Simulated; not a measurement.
# Bi3O: competing structures

Level of theory: DFT PBE, scalar-relativistic, plane waves, PAW. Settings: cutoff 420 eV, Γ-centred meshes spaced at most about 0.3 Å⁻¹, and about 0.25 Å⁻¹ or finer for metals (2π included), Gaussian smearing. No spin polarisation.

Energies over the elements count from the elements' standard structures at the same level (O₂ as a molecule), with no fitted energy shifts.

Temperature and zero-point effects are left out. The comparison covers the computed candidates alone. For metals, differences of a few meV/atom aren't resolved. Spin–orbit coupling, which can matter for Bi, is left out. In R3, P4/mmm, Pm-3m at 30.6 Å³/atom, P6/mmm, Fm-3m and others an odd number of electrons in the primitive cell allows no gap without spin; a larger cell or a magnetic state could open one.

Invented guesses were relaxed alike, and ends that match in structure were merged. ΔE counts from the first row. Coordination counts Bi atoms around O (those within 1.25 times the shortest such distance or 1.15 times the sum of covalent radii; a plus sign parts nearer from farther groups; the shortest distance is added where it is long for a bond). The ends were matched against large subsets of the Crystallography Open Database and the Materials Project, so a missing match doesn't prove that a structure is unreported.

```
#                                        reached from          type and space group  atoms  Å³/atom      coordination  ΔE (meV/atom)  gap on mesh (eV)  in databases
1  a relaxed cell, shaken at random and relaxed again                  R3 (No. 146)      4     31.0               O 3              0              0.00      no match
2                                 TlIn3 type (P4/mmm)              P4/mmm (No. 123)      4     24.3    O 8 from 2.8 Å            178              0.00      no match
3                                         random cell    anti-ReO3, Pm-3m (No. 221)      4     30.6               O 6            182              0.00      no match
4                                         random cell              P6/mmm (No. 191)      4     28.3               O 2            223              0.00      no match
5                                  Sn3Bi type (Fm-3m)  BiF3 (D0_3), Fm-3m (No. 225)      4     24.9  O 8+6 from 3.2 Å            407              0.00      no match
6                         TiAl3 (D0_22) type (I4/mmm)              I4/mmm (No. 139)      4     25.3   O 12 from 3.2 Å            502              0.00      no match
7                                         random cell               Pm-3m (No. 221)      4     25.4   O 12 from 3.3 Å            579              0.00      no match
8                                   V3Ir type (Pm-3n)               Pm-3n (No. 223)      8     25.8   O 12 from 3.3 Å            633              0.00      no match
```

The lowest: Space group R3 (No. 146), trigonal, a = 7.306 Å, c = 8.053 Å. Bi is surrounded by 1 O at 2.28 Å and 2 Bi at 3.16 Å; O is surrounded by 3 Bi at 2.28 Å. Its energy over the elements is −0.16 eV/atom. A negative formation energy is needed for stability but isn't enough: competing phases decide. An observed structure of this formula, if there is one, may be missing.

```
Bi O
1.0
     3.65300    2.10906    2.68417
    -3.65300    2.10906    2.68417
     0.00000   -4.21813    2.68417
Bi O
3 1
Direct
  0.03443 0.52713 0.59858
  0.52713 0.59858 0.03443
  0.59858 0.03443 0.52713
  0.33967 0.33967 0.33967
```

The second: Space group P4/mmm (No. 123), tetragonal, a = 3.338 Å, c = 8.735 Å. Around Bi on a site of symmetry 4mm lie 4 O at 2.82 Å, 1 Bi at 3.08 Å, 4 Bi at 3.34 Å and 4 Bi at 3.68 Å; Bi on a site of symmetry 4/mmm is surrounded by 4 Bi at 3.34 Å and 8 Bi at 3.68 Å; O is surrounded by 8 Bi at 2.82 Å and 4 O at 3.34 Å. Counting Bi atoms around O, the first has O 3 and the second has O 8 from 2.8 Å. Shaken at random and relaxed again, row 3 falls into row 1, 182 meV/atom lower, so it is a saddle point or a shallow minimum. Cells without such a test can be saddle points.

```
Bi O
1.0
     3.33840    0.00000    0.00000
     0.00000    3.33840    0.00000
     0.00000    0.00000    8.73477
Bi O
3 1
Direct
  0.50000 0.50000 0.82391
  0.00000 0.00000 0.50000
  0.50000 0.50000 0.17609
  0.00000 0.00000 0.00000
```

Some structure types and database cells were kept out of the candidates from the start, so a known form may be missing.
